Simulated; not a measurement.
Here is an unrelaxed guess for TiRuO4.

```
CELL_PARAMETERS angstrom
3.27337 -3.27337 0.00000
3.27337 3.27337 0.00000
0.00000 0.00000 2.98125
ATOMIC_POSITIONS crystal
Ti 0.50000 0.50000 0.50000
Ru 0.00000 0.00000 0.00000
O 0.69504 0.30496 0.00000
O 0.19504 0.19504 0.50000
O 0.30496 0.69504 0.00000
O 0.80496 0.80496 0.50000
```

These are results of DFT PBE, scalar-relativistic, plane waves, PAW, not measurements. Plane waves to 420 eV, a k mesh through Γ of 4×4×6 on the computed 6-atom cell and Gaussian smearing (0.10 eV); collinear spin from starting moments 1.0 1.0 0.0 0.0 0.0 0.0 μB.

The zero of energy is the elements' standard structures at the same level (O₂ as a molecule); no fitted shifts are applied.

Question: How far from equilibrium is it?

Answer: The pressure is 3.1 GPa (the mean over three directions, positive in compression), the largest force is 0.35 eV/Å, and the energy is −1.93 eV/atom against the elements. The shortest distance is 1.96 Å.

Question: Is it a good guess?

Answer: A good one: relaxing gains under 0.1 eV/atom (the start's value is from the coarse mesh, so the gain is rough) in 9 ionic steps and ends at −1.94 eV/atom on the finer mesh. The symmetry stays Cmmm (No. 65). The volume per atom grows by 1.3 %, from 10.6 to 10.8 Å³. The shortest distance goes from 1.96 Å (Ru–O and Ti–O) to 1.96 Å (Ti–O). Conventional cell: a = 6.546 Å, b = 6.662 Å, c = 2.969 Å. Around Ti lie 6 O at 1.96–2.01 Å; Ru is surrounded by 6 O at 1.99–2.00 Å; around O on a site of symmetry 2mm lie 2 Ti at 1.96 Å and 1 Ru at 2.00 Å; 1 more site not described.

The last run used collinear spin, an 8×8×12 mesh (in the run's order of axes) for its 6-atom cell and Gaussian smearing of 0.10 eV. Another magnetic order may lie lower. The relaxation can't lower the symmetry of the start, and the grade says only how near the guess is to its own end. Symmetry constrained the relaxation, so the result can be a saddle point.

Wall time of the runs with 6 atoms in the input, where recorded: PBE single point, 6.8 s; PBE cell relaxation, 3.8 min. They ran on one thread of Intel Xeon 6975P-C (Granite Rapids). Launch command: `dft run input.yaml --threads 1 --pin off --max-ram 2560MiB --backend cpu --events-out ev --progress --plain --runs-dir out`. This isn't a like-for-like benchmark. The hosts were shared, and the program was a development build.
